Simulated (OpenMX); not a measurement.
Runs of OpenMX 3.8.5 on AgAu. Symmetry: P4/mmm, No. 123, tetragonal system. Conventional cell: a = 2.918 Å, b = 2.918 Å, c = 4.190 Å, α = 90.00°, β = 90.00°, γ = 90.00°. Ag (site symmetry 4/mmm) has 4 Ag at 2.92 Å and 8 Au at 2.94 Å as nearest neighbours. Au (site symmetry 4/mmm) has 4 Au at 2.92 Å and 8 Ag at 2.94 Å as nearest neighbours. The cell was built by a generator and needn't be a form met in nature.

| cell | gap on the mesh (eV) | pressure (GPa) |
| --- | --- | --- |
| P4/mmm, 17.84 Å³/atom | none | (b) |
| P4/mmm, 16.41 Å³/atom | none | 15.1 |
| P4/mmm, 18.55 Å³/atom | none | -2.6 |
| P4/mmm, 19.26 Å³/atom | none | -5.9 |
| P4/mmm, 17.12 Å³/atom | none | 7.7 |
| P4/mmm, 15.7 Å³/atom | none | (a) |

Alike in all rows: task single point; level PBE; potentials or basis OpenMX 2013 PBE set, Ag7.0-s3p2d2, Au7.0-s3p2d2f1, grid cutoff 400 Ry; no spin polarisation; k mesh 7 × 7 × 5; smearing fermi-dirac 0.05 eV.

**Question.** Fill in the values left out.

**Answer.** (a) 24.8; (b) 1.9.

Caveats: the basis of atomic orbitals isn't converged, which shifts pressures, moduli and gaps.

A k mesh can miss the band edges, and the runs leave out spin-orbit coupling on Ag, Au.

A gap of «none» marks a metal or a gap under the smearing width.

Time and hardware: 6 timed runs behind this (PBE single point; inputs of 2 atoms) took 1.7 to 2.2 min of wall time each (median 1.8 min), on one thread of Arm Neoverse V1. Launch command: `openmx AgAu.dat -nt 1 > AgAu.std`. The hosts were shared, so the times are rough.
